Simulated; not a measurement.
input.yaml

```yaml
crystal:
  lattice:
    - [-1.4917693513, 1.4917693513, 1.4917693513]
    - [1.4917693513, -1.4917693513, 1.4917693513]
    - [1.4917693513, 1.4917693513, -1.4917693513]
  atoms:
    - { symbol: V, position: [0.0, 0.0, 0.0] }
hamiltonian:
  xc: r2scan
  pseudopotentials:
    kind: paw
    paw:
      V: "pseudopotentials/V.paw"
basis:
  ecutwfc: 500
  fft_grid_basis: typed
kpoints:
  mp_grid: { grid: [2, 2, 2], shift: [0, 0, 0] }
magnetization:
  spin_polarized: false
scf:
  occupations: { method: fermi_dirac, width: 0.1 }
  lower_state_search: "off"
output:
  stress: true
```

Terminal output

```
Engine: dft, aarch64-unknown-linux-gnu
Pseudopotentials: kind: paw
Pseudopotential: V, paw, valence charge 13, recommended cutoff 500 eV (meta_gga) 
Functional definition: r2SCAN
  parameter k0 = 0.174
  parameter k1 = 0.065
  parameter a1 = 4.9479
  exchange = r2scan_x(k0 = k0, k1 = k1, a1 = a1)
  correlation = r2scan_c
Crystal: 1 atoms, lattice volume = 13.279 Å³
Basis set: ecut = 500 eV, 321 PW (Γ), exchange–correlation on 80×80×80 points (64 copies of the dense FFT grid, shifted against one another)
Bands: 11, of which v1, the nominal top of the filled ones, is band 7 counted from 1 (6 counted from 0)
Symmetry: 48 space group operations
Space group: Im-3m (ITA 229), of the structure as read, at distance tolerance 2.4e-5 Å
k-points: 3 of 8
Non-local potential: V, projectors of the file, l = 0: 3, l = 1: 2, l = 2: 3, l = 3: 1
PAW form: soft (Blöchl's): semilocal exchange-correlation on the pseudo side does not see the compensation charge
PAW frozen core: V, regenerated for the run's functional (the file was generated under x = pbe(κ = 0.804, μ = 0.2195149727645171), c = pbe(β = 0.06672455060314922))
PAW one-centre angular grid: V, 590 points (default); XC on 160 Gauss nodes
Initial density: superposition of atomic densities (neutral atoms: chi_scale 0, normalization atom), corrected by the library's trained network
Initial wavefunctions: pseudopotential atomic-orbital guess
Functional: x = r2scan, c = r2scan; τ floored in thin density (d = 2e-4 eV/Å³)
SCF iter   1: F=-2917.581974 eV  HF=-2917.508834 eV  |F-HF|=7.31e-2  |Δ(HF+E_count)|=         —  Δρ=4.20e-2  dr2=8.43e-2  dr2_τ=3.72e-2  ethr=1.77e-3  ⟨swp⟩=4.3  Hψ=162  notcnv=0
SCF iter   2: F=-2917.589605 eV  HF=-2917.576270 eV  |F-HF|=1.33e-2  |Δ(HF+E_count)|=   6.74e-2  Δρ=2.23e-2  dr2=1.99e-2  dr2_τ=1.52e-3  ethr=6.48e-4  ⟨swp⟩=2.0  Hψ=73  notcnv=0
SCF iter   3: F=-2917.589809 eV  HF=-2917.591612 eV  |F-HF|=1.80e-3  |Δ(HF+E_count)|=   1.53e-2  Δρ=4.64e-3  dr2=1.96e-3  dr2_τ=2.61e-4  ethr=1.53e-4  ⟨swp⟩=3.0  Hψ=66  notcnv=0
SCF iter   4: F=-2917.590909 eV  HF=-2917.590901 eV  |F-HF|=8.24e-6  |Δ(HF+E_count)|=   7.11e-4  Δρ=5.52e-4  dr2=2.28e-5  dr2_τ=2.05e-6  ethr=1.50e-5  ⟨swp⟩=2.3  Hψ=60  notcnv=0
SCF iter   5: F=-2917.590913 eV  HF=-2917.590913 eV  |F-HF|=6.55e-7  |Δ(HF+E_count)|=   1.18e-5  Δρ=9.14e-5  dr2=3.75e-7  dr2_τ=2.37e-7  ethr=1.75e-7  ⟨swp⟩=2.7  Hψ=47  notcnv=0
SCF iter   6: F=-2917.590914 eV  HF=-2917.590914 eV  |F-HF|=6.77e-9  |Δ(HF+E_count)|=   7.11e-7  Δρ=1.46e-5  dr2=1.20e-8  dr2_τ=2.00e-9  ethr=7.69e-10  ⟨swp⟩=4.0  Hψ=95  notcnv=0
SCF 1 converged in 6 iterations: F = -2917.590914 eV  dr2 = 1.20e-8
SCF converged after 6 iterations
Free energy (F): -2917.590914 eV
Harris-Foulkes:  -2917.590914 eV  (|F-HF|=6.77e-9)
Internal energy: -2917.495364 eV  (E = F + TS)
E sigma→0 (E₀):  -2917.543139 eV
Entropy (-TS):   -0.095550 eV (-95.550 meV/atom)
Fermi energy:    18.322723 eV
--- Per-component energies (eV) ---
  E_band       = -152.156463
  E_kinetic    = 338.376865
  E_local      = -888.790664  (includes V_loc(G=0)·N_el)
  E_nonlocal   = -44.145785
  E_hartree    = 411.088901
  E_xc         = -126.863648
  E_vxc        = -185.090524  (∫ρ·V_xc dr)
  E_paw        = -1122.714823  (= ΣΔE_a)
  E_vpaw       = -207.303375  (= ΣTr[D̂ρ^β])
  E_aug_tail   = 0.000164  (compensation charges beyond the density's cutoff)
  E_vtau       = 12.622928  (kinetic-family band-sum trace: ∫τ·v_τ [+ j·A + Jᵃ·Aᵃ] dr)
  E_ewald      = -1484.180593
  E_core_change = -0.265781  (= ΣΔE_core)
  E_smearing   = -0.095550  (= −TS)
  E_closure    = -0.000000  (closes the sum)
  Σ components = -2917.590914   (vs F -2917.590914, Δ=0.00e0)
--- Stress (GPa, compression-positive) ---
      -26.356830      -0.000000       0.000000
       -0.000000     -26.356830       0.000000
        0.000000       0.000000     -26.356830
  P = ⅓ Tr σ = -26.3568 GPa (-263.568 kbar)
```

Command:

```sh
dft run input.yaml --threads 2 --pin off --max-ram 5120MiB --backend cpu --events-out ev --progress --plain --runs-dir out
```

On 2 threads of Arm Neoverse V2 (shared host) this took about 0.41 s of wall time and 0.63 s of CPU time, with 0.28 GiB at the peak.
